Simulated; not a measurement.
This trial cell of In6O was written down by chemical analogy (R-3, No. 148). Its size is a guess.

```cif
data_structure
_symmetry_space_group_name_H-M 'R-3:H'
_symmetry_Int_Tables_number 148
_cell_length_a 5.7500
_cell_length_b 5.7500
_cell_length_c 16.2500
_cell_angle_alpha 90.000
_cell_angle_beta 90.000
_cell_angle_gamma 120.000
_cell_volume 465.29
loop_
_atom_site_label
_atom_site_type_symbol
_atom_site_symmetry_multiplicity
_atom_site_Wyckoff_symbol
_atom_site_fract_x
_atom_site_fract_y
_atom_site_fract_z
_atom_site_occupancy
In1 In 18 f 0.66667 0.66663 0.25003 1
O1 O 3 a 0.00000 0.00000 0.00000 1
```

Method: DFT PBE, scalar-relativistic, plane waves, PAW. Cutoff 420 eV, Gaussian smearing, Γ-centred meshes. Cell and atoms relax first on a coarse mesh, the cell is then made exact in the group found at 0.06 to 0.08 Å, and last on a converged mesh; the steps can't lower the symmetry of their start. No spin polarisation.

A guess keeps its type if space group and coordination stay and the shape of the cell changes little (axis ratios within about 15 %, angles within 6°); the volume may change.

**Question.** Will the relaxed cell still be of the starting type?

**Answer.** It keeps its type. The symmetry stays R-3 (No. 148). The volume per atom grows by 10.3 %, from 22.2 to 24.4 Å³. The shortest distance goes from 2.35 Å (In–O) to 2.48 Å (In–O). The ratio c/a of the conventional cell changes by a factor of 1.05. Counting neighbours within 15 % of an atom's shortest distance, the start has In 1, O 6 and the end In 1, O 6.

The last run used a 6×6×6 mesh for its 7-atom cell and Gaussian smearing of 0.10 eV. A structure relaxed within its symmetry needn't be a true minimum. Another cell of the same search, in Cm, lies 110 meV/atom lower, so this cell isn't the stable form at this level.

Wall-clock times with 7 atoms in the input, where recorded: PBE single point (2 runs), 34 s each on one thread; PBE cell relaxation (3 runs), 18 s to 6.8 min each on 1 to 4 threads. They ran on Arm Neoverse V2 or Intel Xeon 6975P-C (Granite Rapids). Launch command of the longest: `dft run input.yaml --threads 4 --pin off --max-ram 10240MiB --backend cpu --events-out ev --progress --plain --runs-dir out`. The times give a sense of scale, and aren't a controlled comparison. The hosts were shared with other jobs. The program was a development build.
